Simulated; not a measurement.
Relaxed free-standing sheet of VO$_{2}$ (a trial structure of the 1H type):

```
V O
1.0
     2.72987    0.00000    0.00000
    -1.36494    2.36414    0.00000
     0.00000    0.00000   32.00000
V O
1 2
Cartesian
  0.0000 0.0000 16.0000
  0.0000 1.5761 17.1338
  0.0000 1.5761 14.8662
```

These are results of DFT PBE+D3(BJ), scalar-relativistic, plane waves, PAW, not measurements. Cutoff 420 eV; k points 18×18×1 on the computed 3-atom cell (Γ-centred); Gaussian smearing, width 0.10 eV; collinear spin from starting moments 0.49 0 0 μB. The sheet is isolated along c (Coulomb cut-off).

```yaml
Band_gap_on_the_sampled_k_points: none (metal)
Work_function: 7.62 eV
Moment: 0.65 μB per cell
Bader_charges_e: V1 1.88, O2 -0.94, O3 -0.94
```

Moments started parallel, and an antiferromagnetic order may lie lower.

Cost: 1 run of about 1.8 core-minutes, on Arm Neoverse V2 (shared hosts).